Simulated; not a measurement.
The system is AlP.

```
Al P
1.0
     3.11911    0.00000    0.00000
     0.00000    3.11911    0.00000
     0.00000    0.00000    3.11911
Al P
1 1
Direct
  0.00000 0.00000 0.00000
  0.50000 0.50000 0.50000
```

The cell was built by a generator and needn't be a form met in nature.

```yaml
Program: an electronic-structure code
Task: relaxation of cell and atoms
Functional: HSE06
Potentials_or_basis: built-in PAW
Cutoff: "420 eV (not typed: the program's choice for these potentials)"
k_mesh: 5 × 5 × 5
Occupations: fermi-dirac, width 0.05 eV
Spin: no spin polarisation
```

At the start: volume 15.17 Å³/atom.

Task: Where does the relaxation end?

Result: It ends after 4 steps and the volume is 14.76 Å³/atom (-2.7 %); space group Pm-3m (No. 221, to 0.05 Å).

Step by step:
```
step  energy change (eV)  largest force (eV/Å)  volume (Å³)
   1              0.0000                0.0000        30.35
   2             -0.0059                0.0000        29.64
   3             -0.0060                0.0000        29.53
   4             -0.0059                0.0000        29.53
```

Final structure:
```
Al P
1.0
     3.09081    0.00000    0.00000
     0.00000    3.09081    0.00000
     0.00000    0.00000    3.09081
Al P
1 1
Direct
  0.00000 0.00000 0.00000
  0.50000 0.50000 0.50000
```

Caveat: the k mesh is coarse (spacing up to 0.40 Å⁻¹), so the values aren't converged, least of all with exact exchange; the plane-wave basis is chosen anew once the cell has moved, so the energies of steps on either side of that aren't comparable; the PAW data sets come from PBE, with cores solved anew for the run's functional, which leaves a small shift of forces and pressure.

The HSE06 cell relaxation behind this (2 atoms in its input) needed 28 s on one NVIDIA H100 GPU, with 2 threads of AMD EPYC 7R13 (Zen 3). The host was shared with other jobs. The program was a development build.
